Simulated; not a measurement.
The system is WS2.

```
W S
1.0
    -2.18592    2.18592    3.19240
     2.18592   -2.18592    3.19240
     2.18592    2.18592   -3.19240
W S
1 2
Cartesian
  0.0000 0.0000 0.0000
  0.0000 2.1859 1.5962
  0.0000 0.0000 3.1924
```

The cell was built by a generator and needn't be a form met in nature.

| Property | Result |
| --- | --- |
| Program | unnamed code |
| Task | relaxation of cell and atoms |
| Functional | LDA |
| Potentials or basis | all-electron LAPW, scalar-relativistic |
| Basis error allowed | 0.002 eV/atom |
| k mesh | 7 × 7 × 7 |
| Occupations | fermi-dirac, width 0.05 eV |
| Spin | no spin polarisation |

At the start: volume 20.34 Å³/atom.

Q: Where does the relaxation end?

A: Over 16 steps the energy falls by 918.8 meV/atom and the volume is 15.80 Å³/atom (-22.3 %); space group I-4m2 (No. 119, to 0.05 Å).

The path:
| step | energy change (eV) | largest force (eV/Å) | volume (Å³) |
| --- | --- | --- | --- |
| 1 | 0.0000 | 0.0000 | 61.02 |
| 2 | -1.0602 | 0.0000 | 52.64 |
| 3 | -1.4017 | 0.0000 | 45.13 |
| 4 | -1.4139 | 0.0000 | 46.34 |
| 5 | -1.4169 | 0.0000 | 46.21 |
| 6 | -1.4786 | 0.0000 | 45.74 |
| 7 | -1.7180 | 0.0000 | 45.74 |
| 8 | -2.0895 | 0.0000 | 45.43 |
| 9 | -2.4024 | 0.0000 | 45.00 |
| 10 | -2.5892 | 0.0000 | 45.55 |
| 11 | -2.6942 | 0.0000 | 46.35 |
| 12 | -2.7302 | 0.0000 | 46.99 |
| 13 | -2.7315 | 0.0000 | 47.36 |
| 14 | -2.7553 | 0.0000 | 47.36 |
| 15 | -2.7564 | 0.0000 | 47.41 |
| 16 | -2.7564 | 0.0000 | 47.41 |

Final structure:
```cif
data_structure
_symmetry_space_group_name_H-M 'P 1'
_symmetry_Int_Tables_number 1
_cell_length_a 4.7398
_cell_length_b 4.7398
_cell_length_c 4.7398
_cell_angle_alpha 137.856
_cell_angle_beta 137.856
_cell_angle_gamma 61.123
_cell_volume 47.41
loop_
_atom_site_label
_atom_site_type_symbol
_atom_site_fract_x
_atom_site_fract_y
_atom_site_fract_z
_atom_site_occupancy
W1 W 0.00000 0.00000 0.00000 1
S1 S 0.75000 0.25000 0.50000 1
S2 S 0.50000 0.50000 0.00000 1
```

Caveat: the k mesh is thin for a metal, which can move the energy by tens of meV per atom; the volume moved by over 15 %.

Time and hardware: the LDA cell relaxation behind this (3 atoms in its input) needed 5.8 min of wall time on 2 threads of Arm Neoverse N1, with a peak memory of 0.39 GiB. The command was `dft run input.yaml --threads 2 --pin off --max-ram 6144MiB --backend cpu --events-out ev --progress --plain --runs-dir out`. The host was shared, so the time is rough. The program was a development build.
